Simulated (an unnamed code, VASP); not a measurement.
Two plane-wave programs on GaP

Contents of INCAR:

```
PREC = Accurate ; ENCUT = 520
EDIFF = 1E-7 ; ISMEAR = 0
SIGMA = 0.1 ; LREAL = False
LASPH = True ; NELM = 100
ALGO = Normal ; ISIF = 2
LWAVE = False ; LCHARG = False
LDIPOL = True ; IDIPOL = 3
DIPOL = 0.5 0.5 0.500 ; GGA = PE
IVDW = 12 ; NBANDS = 16
```

Contents of KPOINTS:

```
regular mesh
0
Gamma
  6 6 1
```

Contents of POSCAR:

```
GaP
1.0
    3.8862588694      0.0000000000      0.0000000000
   -1.9431294347      3.3655989066      0.0000000000
    0.0000000000      0.0000000000     28.0000000000
Ga P
1 1
Direct
    0.3333333333      0.6666666667      0.5081785714
    0.6666666667      0.3333333333      0.4918214286
```

Input for the unnamed code:

```yaml
crystal:
  lattice:
    - [3.8862588694, 0.0, 0.0]
    - [-1.9431294347, 3.3655989066, 0.0]
    - [0.0, 0.0, 28.0]
  atoms:
    - { symbol: Ga, position: [0.3333333333, 0.6666666667, 0.5081785714] }
    - { symbol: P, position: [0.6666666667, 0.3333333333, 0.4918214286] }
  periodic: [true, true, false]
basis:
  ecutwfc: 420
kpoints:
  mp_grid: { grid: [6, 6, 1] }
hamiltonian:
  xc: pbe
  pseudopotentials: { kind: paw, paw: { folder: soft_1 } }
  dispersion: d3bj
scf:
  occupations: { method: gaussian, width: 0.1 }
output:
  forces: true
  stress: true
  eigenvalues: true
```

The cell was built by a generator and needn't be a form met in nature.

Alike in both runs: task single point; functional PBE; dispersion D3(BJ); k mesh 6 × 6 × 1; occupations gaussian, width 0.1 eV; no spin polarisation.

|  | VASP | unnamed code |
| --- | --- | --- |
| version | VASP 6.6.1 | unnamed code |
| potentials or method | VASP PAW PBE potentials, release 64 (Ga_d, P) | scalar-relativistic, plane waves, PAW |
| plane-wave cutoff (eV) | 520 | 420 |
| valence electrons in the cell | 18 | 18 |

|  | VASP | unnamed code | unnamed code less VASP |
| --- | --- | --- | --- |
| gap on the k mesh at the Fermi level (eV) | 1.83 | 1.82 | -0.012 |
| least direct gap on the mesh (eV) | 2.13 | 2.12 | -0.005 |
| rms of the force components (eV/Å) | 0.062 | 0.063 | +0.0020 |

Atom by atom the forces differ by 0.002 eV/Å (rms over components).

Cost of the runs:

|  | unnamed code | VASP |
| --- | --- | --- |
| wall time | 2.4 s | not given |
| run on | 2 threads | 1 core |
| processor | Arm Neoverse V1 | Intel Xeon 6975P-C (Granite Rapids) |
| launch command | `dft run input.yaml --threads 2 --pin off --max-ram 6144MiB --backend cpu --events-out ev --progress --plain --runs-dir out` | `mpirun -np 1 vasp_std > vasp.out` |

Each time is that of a single run on a host shared with other jobs, which can slow it. A run may also have computed things that aren't shown. The unnamed code was a development build. These times show the scale of the cost.
